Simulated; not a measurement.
**rocksalt-structured PrBi**

The computed numbers are results of PBEsol, scalar-relativistic (collinear spin) in a plane-wave PAW code at 420 eV, 8×8×8 k-mesh, Gaussian smearing of 0.05 eV. The datasets are the program's generated set soft_2.

```cif
data_structure
_symmetry_space_group_name_H-M 'P 1'
_symmetry_Int_Tables_number 1
_cell_length_a 4.5469
_cell_length_b 4.5469
_cell_length_c 4.5469
_cell_angle_alpha 60.000
_cell_angle_beta 60.000
_cell_angle_gamma 60.000
_cell_volume 66.47
loop_
_atom_site_label
_atom_site_type_symbol
_atom_site_fract_x
_atom_site_fract_y
_atom_site_fract_z
_atom_site_occupancy
Pr1 Pr 0.50000 0.50000 0.50000 1
Bi1 Bi 0.00000 0.00000 0.00000 1
```

The compound is reported in the structure type of the start.

Magnetic state: ferromagnetic, site spin moments Pr 2.06; Bi -0.07 μB.

The electronic state has lower symmetry than the lattice and leaves a non-hydrostatic stress of up to 0.2 GPa in this cell.

Path: Γ–X–U | K–Γ–L–W–X, with Γ = (0.000, 0.000, 0.000), X = (0.500, 0.000, 0.500), U = (0.625, 0.250, 0.625), K = (0.375, 0.375, 0.750), L = (0.500, 0.500, 0.500), W = (0.500, 0.250, 0.750) in reciprocal vectors of the calculation's cell.

Question: Is it a metal or an insulator, and if it has a gap, where are the band edges on this path?

Answer: A metal: bands cross the Fermi level.

Bands as a text map, energy in eV from the Fermi level (dashes), each leg drawn with the same width, + spin up, o spin down, # both:
```
  5.57 |     +      #+  # # o      ##      +       +    
  5.14 |      ooooo#  oo    +     #+ o     o#       #ooo
  4.71 |      ++++#ooo##     #       +    #+#oooooooo#++
  4.29 | o  oo###########o   o   o#   ooo#   ###########
  3.86 | + o#+++++######+##o +   +    ###ooo#+#######+++
  3.43 |  o#+ ooo#+ ++++# ##o o o#    #####+    o#+++#oo
  3.00 |#o#+o#+++        #+##o###   o#+++##ooooo#     ++
  2.57 |o#o#+           o+# ###o#ooo#     +++++++oo     
  2.14 |+#+oooooooooooooooo##o#+oo##ooooooooooooo#oooooo
  1.71 |#ooooooooooooo###ooo#######ooooooooooooooo##oooo
  1.29 |##oooo########ooooooo####ooooooooooooooooooo####
  0.86 | +##++++++++#oo#     +   ++               o#++++
  0.43 |#+++#+++++##++++++++++###+++++++++++++++++++##++
  0.00 |####+#####+++++++++++#####++++++++++++++++++++##
 -0.43 |+#+######ooo        o#+++#o                  o##
 -0.86 | + ++++++##+####   ###   ++#               o#+++
 -1.29 |  #        #o   ####      # ##    ####o o###    
 -1.71 |      o##########+  #         ##################
 -2.14 |   #o#+       ##o          #         #          
 -2.57 |    +           +oo#        #       #           
 -3.00 |                 ++          o    ##            
 -3.43 |                             +####              
 -3.86 |                                                
 -4.29 |                                                
 -4.71 |                                                
 -5.14 |                                                
 -5.57 |                                                
 -6.00 |                                                
        Γ      X      UK       Γ       L       W       X
```

Formal charges Pr³⁺, Bi³⁻ leave Pr³⁺ with an open 4f² shell. Nothing in this functional splits the part-filled shell enough, so f states lie at the Fermi level. Apart from the f shell, rare-earth antimonides and bismuthides of this kind are mostly semimetals, since the Pr 5d band overlaps the anion's p band.

Without a U the open 4f shell is pinned at the Fermi level, an artefact: in the real crystal it splits into occupied and empty levels away from it, and its large orbital moment is missing here. Scalar-relativistic only: spin–orbit splittings of the heavy atoms' levels are missing. The run wasn't fully tested for a lower electronic state. The order of the orbitals lowers the symmetry, along an axis that is one of several equivalent ones. Site moments are of spin, integrated over atomic spheres. In Pr and Tm monopnictides the crystal field often leaves a singlet without magnetic order, which this picture can't give. No antiparallel order was tried.

A lower state of the open shells can't be excluded, and forces and pressures are less sure for it.

Time and hardware: the run behind this (2 atoms in its input, 2 SCF iterations) needed 10 s (wall time) on 4 threads (processor not recorded). Launch command: `dft run input.yaml --threads 4 --pin off --max-ram 4096MiB --backend cpu --events-out ev --progress --plain --runs-dir out`. The program was a development build.
